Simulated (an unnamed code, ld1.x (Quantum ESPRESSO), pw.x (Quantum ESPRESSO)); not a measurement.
# Equation-of-state test of one TM potential (Sr)

ld1.x (Quantum ESPRESSO) 7.5 input, shortened:

```
&input
   title='Sr', zed=38., rel=1, dft='PBESOL', iswitch=3,
   config='[Kr] 4d0 5s1.5 5p0.5'
 /
 &inputp
   pseudotype=2, tm=.true., lloc=0,
   nlcc=.false.
 /
3
5P  2  1   0.50   0.00  4.00  4.00  0.0
4D  3  2   0.00   0.00  3.75  3.75  0.0
5S  1  0   1.50   0.00  2.80  2.80  0.0
 &test
   configts(1)='4d0 5s1.5 5p0.5'
 /
```

Atomic tests: cutoffs needed: 6 Ry and 15 Ry (the cutoffs (Ry, on a coarse ladder) from which the occupation-weighted sum of valence levels, in a spherical-Bessel basis at the reference potential, stays within 10 and 1 mRy of its value at 400 Ry) The cutoffs count occupied waves only; the empty 4d level needs 10 Ry at the loose tolerance.; ghost test: no extra level below or beside the all-electron valence levels (p, d, s, f tested) (spherical-Bessel basis up to 400 Ry, 20 bohr box); largest excitation error: +298 meV (all-electron minus pseudo) for 4d1 5s0 5p0, out of 7 test configurations.

Crystal test: fcc Sr in pw.x 7.5, no spin, 10³ k-points, Fermi–Dirac smearing 0.01 Ry, cutoffs 35/140 Ry. The reference is all-electron LAPW (unnamed code) with the same functional, mesh and smearing; V0 and B0 come from Birch–Murnaghan fits to the pressures at five volumes. Errors are pseudo minus all-electron; Δ is the rms difference of the E(V) curves that follow from these fits, minima aligned, over ±6 % about the mean V0. Mesh and smearing are coarse, so the numbers serve the comparison and aren't converged zero-temperature values; the lattice is a test structure that the element need not adopt.

| V (Å³/atom) | P all-electron (GPa) | P pseudo (GPa) |
| --- | --- | --- |
| 49.729 | 0.68 | -0.16 |
| 51.037 | 0.32 | -0.43 |
| 52.346 | -0.00 | -0.67 |
| 53.655 | -0.30 | -0.89 |
| 54.963 | -0.56 | -1.09 |

All-electron: a0 = 5.938 Å (V0 = 52.33 Å³/atom), B0 = 12.4 GPa.

Pseudopotential: mean pressure error (GPa): -0.68. The pressure does not cross zero within the volumes sampled, so no fit is given. This is a poor potential for the solid. The logarithmic derivative shows an extra or strongly shifted pseudo pole above the reference energy (s near 1.68 Ry).

**Question.** At the middle volume, how do free energy and pressure move when the wave cutoff is lowered (ecutrho kept at four times it)?

**Answer.**

| cutoff (Ry) | shift of F (meV/atom) | shift of P (GPa) |
| --- | --- | --- |
| 16 | +6.5 | -0.07 |
| 21 | +1.9 | +0.00 |
| 28 | +0.6 | -0.01 |

The run at the middle volume (47 k-points, 6 iterations) took about 8 s on one core of a shared host (Neoverse-N1, 64 threads, 498 GiB, load 24).
